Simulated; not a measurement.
## CsCl-type EuMg

Computed with an electronic-structure code (plane waves, PAW, 420 eV cutoff): PBE+U (U_eff = 6 eV on Eu 4f), scalar-relativistic, collinear spin, 8×8×4 k-mesh, Gaussian smearing of 0.05 eV. The datasets are the program's generated set soft_2.

```yaml
crystal:
  lattice:
    - [4.07061, 0.00000, 0.00000]
    - [0.00000, 4.07061, 4.07061]
    - [0.00000, 0.00000, 8.14122]
  atoms:
    - { symbol: Eu, position: [0.00000, 0.00000, 0.00000] }
    - { symbol: Mg, position: [0.50000, 0.50000, 0.00000] }
    - { symbol: Eu, position: [0.00000, 0.00000, 0.50000] }
    - { symbol: Mg, position: [0.50000, 0.50000, 0.50000] }
```

This is a trial structure made by placing the elements on a prototype's sites, so it needn't be the stable form.

Magnetic state: antiferromagnetic, site spin moments Eu 7.06, -7.06 μB.

Path: Γ–X–M–Γ–R–X | R–M, with Γ = (0.000, 0.000, 0.000), X = (0.000, 0.500, 0.000), M = (0.500, 0.500, 0.000), R = (0.500, 1.000, 1.000) in reciprocal vectors of the calculation's cell.

The run's cell is 2 times the crystal's primitive cell, to hold the magnetic order, so the bands are folded.

Task: Is it a metal or an insulator, and if it has a gap, where are the band edges on this path?

Result: A metal: bands cross the Fermi level.

Bands as a text map, energy in eV from the Fermi level (dashes), each leg drawn with the same width, + spin up, o spin down, # both:
```
  5.57 |  #########   ##    # ###    #    ##  # #####
  5.14 | #    ##   ### ###### ##  #### ##  ######    
  4.71 |####### #       ###  ##  #  ####### ###   #  
  4.29 |##  ##   #         ###     #  ## #     #     
  3.86 | ####     #       # # #   # #   #   ### ##   
  3.43 |  #        # ##### ## ##   # ### #   ########
  3.00 |####       ################# ####     # #####
  2.57 | ##########  #######  ####    ######   ######
  2.14 |    ####  ###    ##    ## ##############     
  1.71 |   #########    ## #   # ###     ###  ###    
  1.29 |  # #########  ##   # # ## ####  #########   
  0.86 |#####      #####     #    # #    #  #    ####
  0.43 |###         ##############     ##         ###
  0.00 |#--#---------###-----#-###-----##--------####
 -0.43 | #  #       ## ###  # ##  ##  ##       ## #  
 -0.86 |  #  #          ####      # #### #  ###      
 -1.29 |   #      ###              #    #      # #   
 -1.71 |    # #  # #              ## ### ##     #    
 -2.14 |#######################     #   #############
 -2.57 |#############################################
 -3.00 |      #                 #  # #    #          
 -3.43 |     #           #      ###   ####           
 -3.86 |    #             #                          
 -4.29 |   #               #   #                     
 -4.71 | ##                 # #                      
 -5.14 |#                    #                       
 -5.57 |                                             
 -6.00 |                                             
        Γ      X      M      Γ      R      XR       M
```

Spin–orbit coupling, which matters for such heavy elements, is left out. The run wasn't fully tested for a lower electronic state. Site moments are of spin, integrated over atomic spheres.

The run behind this (4 atoms in its input, 2 SCF iterations) took 84 s of wall time on 2 threads of Arm Neoverse V1, with a peak memory of 1.5 GiB. Command: `dft run input.yaml --threads 2 --pin off --max-ram 2662MiB --backend cpu --events-out ev --progress --plain --runs-dir out`. The host was shared, and the program was a development build.
